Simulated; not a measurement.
# How far is this MgZnO2 from the hull?

The calculation used DFT PBE, scalar-relativistic, plane waves, PAW. All cells share a 420 eV cutoff and Γ-centred k meshes spaced at most about 0.3 Å⁻¹ (2π included). No spin polarisation.

Formation energies are uncorrected and refer to the elements' standard structures at the same level (O₂ as a molecule).

All energies are static (0 K, no zero-point motion).

The competitors are the elements and 18 reference phases of this chemical system (from databases or known types, among them Mg15Zn, Mg2Zn, Mg2Zn11, Mg2ZnO3, Mg3Zn, Mg3ZnO4, Mg5Zn, MgO), relaxed at the same level; some compounds that the Crystallography Open Database lists (Mg21Zn25, Mg4Zn7) aren't among them, so the margin is a lower bound.

The candidate was reached from: Mg and Zn ordered on rock salt sites.

```
CELL_PARAMETERS angstrom
3.03970 0.00000 0.00000
0.00000 3.03970 0.00000
0.00000 0.00000 4.28769
ATOMIC_POSITIONS crystal
Mg 0.50000 0.50000 0.50000
Zn 0.00000 0.00000 0.00000
O 0.00000 0.00000 0.50000
O 0.50000 0.50000 0.00000
```

Problem. Into what would it decompose?

Solution. Its formation energy is -1.984 eV/atom. The lowest competing mixture at this composition is this:

```tsv
phase	space group	source	share of atoms	ΔE_f (eV/atom)
MgO	Fm-3m (No. 225)	Materials Project	0.5000	-2.685
ZnO	P6_3mc (No. 186)	COD	0.5000	-1.424
```

The mixture lies at -2.054 eV/atom, and the candidate lies at least 70 meV/atom above it. The candidate matches no cell in the subsets of the Crystallography Open Database and the Materials Project at hand. Checks: no imaginary mode on a 2×2×2 q mesh.
